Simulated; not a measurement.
# AlCu (F-43m): a series of runs

The runs below take AlCu through single point, with PBE.

Everything below comes from runs of the program. Logs are shortened: lines on timing, memory, paths and dates and some standing lists are left out, and cuts for length are marked.

### 1 The structure

It takes space group F-43m (No. 216, cubic). Conventional cell: a = 4.514 Å, b = 4.514 Å, c = 4.514 Å, α = 90.00°, β = 90.00°, γ = 90.00°. Al (site symmetry -43m) is surrounded by 4 Cu at 1.95 Å. Cu (site symmetry -43m) has 4 Al at 1.95 Å as nearest neighbours.

The cell was built by a generator and needn't be a form met in nature.

### 2 Single point, PBE

The input, input.yaml:

```yaml
crystal:
  lattice:
    - [0.0, 2.25676728, 2.25676728]
    - [2.25676728, 0.0, 2.25676728]
    - [2.25676728, 2.25676728, 0.0]
  atoms:
    - { symbol: Al, position: [0.75, 0.75, 0.75] }
    - { symbol: Cu, position: [0.0, 0.0, 0.0] }
hamiltonian:
  xc: pbe
  pseudopotentials: { kind: paw }
kpoints:
  mp_grid: { grid: [10, 10, 10] }
scf:
  occupations: { method: fermi_dirac, width: 0.05 }
output:
  forces: true
  stress: true
  eigenvalues: true
```

Potentials or basis: built-in PAW.

Run with:

```bash
> dft run input.yaml --threads 2 --pin off --max-ram 5632MiB --backend cpu --events-out ev --progress --plain --runs-dir out
```

The program printed:

```text
Warning: RAYON_NUM_THREADS=2 ignored (pool sized by the plan → 2); use --threads N
Engine: dft, aarch64-unknown-linux-gnu
Pseudopotentials: kind: paw
Pseudopotential: Al, paw, valence charge 3, recommended cutoff 420 eV (normal), Al.paw
Pseudopotential: Cu, paw, valence charge 19, recommended cutoff 420 eV (normal), Cu.paw
Functional definition: PBE
  parameter kappa = 0.804
  parameter beta = 0.06672455060314922
  exchange = pbe_x(kappa = kappa, mu = beta*pi^2/3)
  correlation = pbe_c(beta = beta)
Crystal: 2 atoms, lattice volume = 22.987 Å³
Basis set: ecut = 420 eV, 459 PW (Γ), exchange–correlation on 48×48×48 points (8 copies of the dense FFT grid, shifted against one another)
Bands: 15, of which v1, the nominal top of the filled ones, is band 11 counted from 1 (10 counted from 0)
Symmetry: 24 space group operations
Space group: F-43m (ITA 216), of the structure as read, at distance tolerance 2.8e-5 Å
k-points: 47 of 1000 (time reversal used)
Non-local potential: Al, projectors of the file, l = 0: 2, l = 1: 2, l = 2: 1
Non-local potential: Cu, projectors of the file, l = 0: 3, l = 1: 2, l = 2: 3, l = 3: 1
PAW form: soft (Blöchl's): semilocal exchange-correlation on the pseudo side does not see the compensation charge
PAW one-centre angular grid: Al, 110 points (default); XC on 64 Gauss nodes
PAW one-centre angular grid: Cu, 590 points (default); XC on 64 Gauss nodes
Initial density: superposition of atomic densities (neutral atoms: chi_scale 0, normalization atom), corrected by the library's trained network
Initial wavefunctions: pseudopotential atomic-orbital guess
Functional: x = pbe(κ = 0.804, μ = 0.2195149727645171), c = pbe(β = 0.06672455060314922)
SCF iter   1: F=—  HF=-7157.338187 eV  |F-HF|=—  |Δ(HF+E_count)|=         —  Δρ=9.60e-3  dr2=1.03e-2  ethr=1.77e-3  ⟨swp⟩=5.3  Hψ=3619  notcnv=0
preconditioner: auto → none  [insulator: Δε(μ)=0.131 eV  Ē_g=11.803 eV  σ=0.050 eV  W_gap=0.54  n_scr=8 (ndim 8)  ℏωp=29.0 eV  f_vac=0.000  D(μ)=0.82/eV (n_scr^D=8)  ε∞_Penn≈7.0]
SCF iter   2: F=—  HF=-7157.341188 eV  |F-HF|=—  |Δ(HF+E_count)|=   3.00e-3  Δρ=7.67e-3  dr2=9.07e-3  ethr=4.67e-5  ⟨swp⟩=2.1  Hψ=1574  notcnv=0  defer=11
SCF iter   3: F=—  HF=-7157.338994 eV  |F-HF|=—  |Δ(HF+E_count)|=   2.19e-3  Δρ=4.95e-3  dr2=2.96e-3  ethr=4.12e-5  ⟨swp⟩=2.3  Hψ=1261  notcnv=0  defer=11
SCF iter   4: F=—  HF=-7157.338952 eV  |F-HF|=—  |Δ(HF+E_count)|=   4.12e-5  Δρ=1.80e-3  dr2=3.89e-4  ethr=1.34e-5  ⟨swp⟩=1.6  Hψ=975  notcnv=0  defer=11
SCF iter   5: F=—  HF=-7157.338919 eV  |F-HF|=—  |Δ(HF+E_count)|=   3.34e-5  Δρ=2.90e-4  dr2=9.84e-6  ethr=1.77e-6  ⟨swp⟩=2.2  Hψ=926  notcnv=0  defer=11
SCF iter   6: F=—  HF=-7157.338950 eV  |F-HF|=—  |Δ(HF+E_count)|=   3.07e-5  Δρ=2.19e-5  dr2=5.59e-8  ethr=4.55e-10  ⟨swp⟩=4.4  Hψ=3226  notcnv=0
SCF iter   7: F=-7157.338950 eV  HF=-7157.338950 eV  |F-HF|=2.46e-10  |Δ(HF+E_count)|=   6.94e-9  Δρ=1.53e-6  dr2=2.80e-10  ethr=2.54e-10  ⟨swp⟩=2.5  Hψ=2365  notcnv=0
SCF 1 converged in 7 iterations: F = -7157.338950 eV  dr2 = 2.80e-10
SCF converged after 7 iterations
Free energy (F): -7157.338950 eV
Harris-Foulkes:  -7157.338950 eV  (|F-HF|=2.46e-10)
Internal energy: -7157.332206 eV  (E = F + TS)
E sigma→0 (E₀):  -7157.335578 eV
Entropy (-TS):   -0.006743 eV (-3.372 meV/atom)
Fermi energy:    15.193006 eV
--- Per-component energies (eV) ---
  E_band       = -412.094135
  E_kinetic    = 337.935803
  E_local      = -5017.358107  (includes V_loc(G=0)·N_el)
  E_nonlocal   = 405.226793
  E_hartree    = 2235.398077
  E_xc         = -134.859788
  E_vxc        = -151.718516  (∫ρ·V_xc dr)
  E_paw        = -2131.811667  (= ΣΔE_a)
  E_vpaw       = -456.975044  (= ΣTr[D̂ρ^β])
  E_aug_tail   = 0.000234  (compensation charges beyond the density's cutoff)
  E_ewald      = -2851.863551
  E_smearing   = -0.006743  (= −TS)
  E_closure    = 0.000000  (closes the sum)
  Σ components = -7157.338950   (vs F -7157.338950, Δ=0.00e0)
--- Forces (eV/Å), atoms counted from 1 ---
  atom   1  Al     0.00000000    -0.00000000     0.00000000
  atom   2  Cu     0.00000000    -0.00000000     0.00000000
  max |Σ_I F_I| component: 1.56e-16 eV/Å
--- Stress (GPa, compression-positive) ---
      114.639055      -0.000000       0.000000
        0.000000     114.639055      -0.000000
        0.000000      -0.000000     114.639055
  P = ⅓ Tr σ = 114.6391 GPa (1146.391 kbar)
--- Band table (eV; the first three rows and the last of 47) ---
  k-point 0: bands = ["-100.1098", "-57.5102", "-57.5102", "-57.5102", "3.1372", "8.9056", "8.9056", "8.9056", "9.5313", "9.5313", "22.6055", "22.6055", "22.6055", "25.3037", "25.3037"]
  k-point 1: bands = ["-100.1099", "-57.5106", "-57.5102", "-57.5102", "3.3608", "8.8815", "8.9377", "8.9377", "9.5217", "9.5217", "20.6199", "22.2689", "22.2689", "25.7945", "25.7945"]
  k-point 2: bands = ["-100.1101", "-57.5116", "-57.5102", "-57.5102", "4.0196", "8.8225", "9.0015", "9.0015", "9.5216", "9.5216", "17.5737", "21.6747", "21.6747", "26.0549", "26.0958"]
  k-point 46: bands = ["-100.1109", "-57.5137", "-57.5120", "-57.5106", "8.2612", "8.3280", "9.0018", "9.5371", "9.6861", "12.1435", "12.4537", "13.9687", "14.5145", "24.6143", "25.6495"]
```

It took 1.1 s on 2 threads of Arm Neoverse V2, shared host; peak memory 0.28 GiB.

What came out:

```
Free energy            : -7157.3389 eV
Pressure               : 114.6 GPa
Band gap on the k mesh : none (metal or under the smearing width)
```

Caveat: the cell as given lies far from equilibrium.

### 3 Single point, PBE (strained by -4 %)

input.yaml, as its differences from that of step 2:

```diff
@@ -2,5 +2,5 @@
   lattice:
-    - [0.0, 2.25676728, 2.25676728]
-    - [2.25676728, 0.0, 2.25676728]
-    - [2.25676728, 2.25676728, 0.0]
+    - [0.0, 2.1664965888, 2.25676728]
+    - [2.1664965888, 0.0, 2.25676728]
+    - [2.1664965888, 2.1664965888, 0.0]
   atoms:
```

Potentials or basis: built-in PAW.

Run with:

```bash
> dft run input.yaml --threads 2 --pin off --max-ram 5632MiB --backend cpu --events-out ev --progress --plain --runs-dir out
```

Run time: 1.6 s. Hardware: 2 threads of Arm Neoverse V2, shared host; peak memory 0.31 GiB.

The run converged. Its results:

| Quantity | Value |
| --- | --- |
| Free energy | -7155.8744 eV |
| Pressure | 152.3 GPa |
| Band gap on the k mesh | none (metal or under the smearing width) |

Stress tensor (GPa, compression positive):
```
147.74   0.00   0.00
  0.00 147.74   0.00
  0.00   0.00 161.54
```

Levels at points of the mesh, in eV from the Fermi level:
```tsv
k point	band 7	band 8	band 9	band 10	band 11	band 12	band 13	band 14	band 15
(0.00, 0.00, 0.00)	-6.78	-6.78	-6.23	-6.05	7.49	7.75	7.75	10.79	10.83
(0.00, 0.00, -0.50)	-6.77	-6.65	-5.92	-5.88	-4.53	5.35	6.23	9.01	9.72
(0.00, -0.50, -0.50)	-5.99	-5.86	-5.73	-4.70	-2.84	0.89	1.01	4.75	7.20
(-0.50, -0.50, 0.00)	-5.97	-5.97	-5.68	-5.32	-3.41	1.56	1.56	5.21	7.82
```

Caveat: the cell as given lies far from equilibrium.
